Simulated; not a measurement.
Structure search for Si₄Ni₃Pt

These are results of an electronic-structure code, DFT PBE, scalar-relativistic, plane waves, PAW, not measurements. Settings: cutoff 420 eV, Γ-centred meshes spaced at most about 0.3 Å⁻¹, and about 0.25 Å⁻¹ or finer for metals (2π included), Gaussian smearing. No spin polarisation.

Formation energies are uncorrected and refer to the elements' standard structures at the same level.

Temperature and zero-point effects are left out. Only the structures computed here compete, so a lower one can exist. Spin–orbit coupling, which can matter for Pt, is left out.

Invented guesses were relaxed alike, and ends that match in structure were merged. ΔE counts from the first row. Coordination counts Si atoms around Ni and Pt (those within 1.25 times the shortest such distance or 1.15 times the sum of covalent radii). The ends were matched against large subsets of the Crystallography Open Database and the Materials Project, so a missing match doesn't prove that a structure is unreported.

```json
{"#": "1", "reached from": "Ni/Pt ordered on a cell of SiNi", "type and space group": "Pmm2 (No. 25)", "atoms": "8", "Å³/atom": "12.5", "coordination": "Ni 6, Pt 6", "ΔE (meV/atom)": "0", "gap on mesh (eV)": "0.00", "in databases": "no match", "checks": "no imaginary mode on a 2×1×2 q mesh"}
{"#": "2", "reached from": "Ni/Pt ordered on a cell of SiNi, changed on relaxing", "type and space group": "P4mm (No. 99)", "atoms": "8", "Å³/atom": "12.6", "coordination": "Ni 6, Pt 6", "ΔE (meV/atom)": "10", "gap on mesh (eV)": "0.00", "in databases": "no match", "checks": "no imaginary mode on a 2×2×2 q mesh"}
{"#": "3", "reached from": "Ni/Pt ordered on a cell of SiNi", "type and space group": "R3 (No. 146)", "atoms": "8", "Å³/atom": "12.4", "coordination": "Ni 7, Pt 7", "ΔE (meV/atom)": "102", "gap on mesh (eV)": "0.00", "in databases": "no match", "checks": "-"}
```

The lowest: Space group Pmm2 (No. 25), orthorhombic, a = 3.360 Å, b = 6.189 Å, c = 4.819 Å. Si on a site of symmetry m is surrounded by 4 Ni at 2.35–2.47 Å, 2 Pt at 2.52 Å and 5 Si at 2.68–2.89 Å; Si on a site of symmetry mm2 is surrounded by 6 Ni at 2.39–2.42 Å and 4 Si at 2.68 Å; Si on a second site of symmetry mm2 is surrounded by 2 Pt at 2.39–2.43 Å, 4 Ni at 2.48 Å and 4 Si at 2.81 Å; around Ni on a site of symmetry m lie 6 Si at 2.35–2.48 Å, 2 Ni at 2.73 Å and 2 Pt at 2.82 Å; Pt has 6 Si at 2.39–2.52 Å and 4 Ni at 2.82 Å; 1 more site not described. Its energy over the elements is −0.46 eV/atom. A negative formation energy is needed for stability but isn't enough: competing phases decide. An observed structure of this formula, if there is one, may be missing.

```
Si Ni Pt
1.0
     3.36028    0.00000    0.00000
     0.00000    6.18863    0.00000
     0.00000    0.00000    4.81944
Si Ni Pt
4 3 1
Direct
  0.50000 0.23362 0.15385
  0.50000 0.76638 0.15385
  0.00000 0.00000 0.84168
  0.00000 0.50000 0.83659
  0.50000 0.23770 0.66684
  0.50000 0.76230 0.66684
  0.00000 0.00000 0.34022
  0.00000 0.50000 0.34014
```

The second: Space group P4mm (No. 99), tetragonal, a = 4.576 Å, c = 4.819 Å. Si on a site of symmetry 2mm is surrounded by 4 Ni at 2.33–2.49 Å, 2 Pt at 2.46 Å and 4 Si at 2.72–2.75 Å; Si on a site of symmetry 4mm is surrounded by 2 Pt at 2.38–2.44 Å, 4 Ni at 2.42 Å and 4 Si at 2.75 Å; Ni on a site of symmetry 2mm has 6 Si at 2.33–2.49 Å, 2 Pt at 2.78 Å and 2 Ni at 2.78 Å; Pt has 6 Si at 2.38–2.46 Å and 4 Ni at 2.78 Å; 2 more sites not described. Counting Si atoms around Ni and Pt, the first and the second both have Ni 6, Pt 6. Shaken at random and relaxed again, row 1 came back. Shaken at random and relaxed again, row 2 came back. Cells without such a test can be saddle points. Some structure types and database cells were kept out of the candidates from the start, so a known form may be missing.
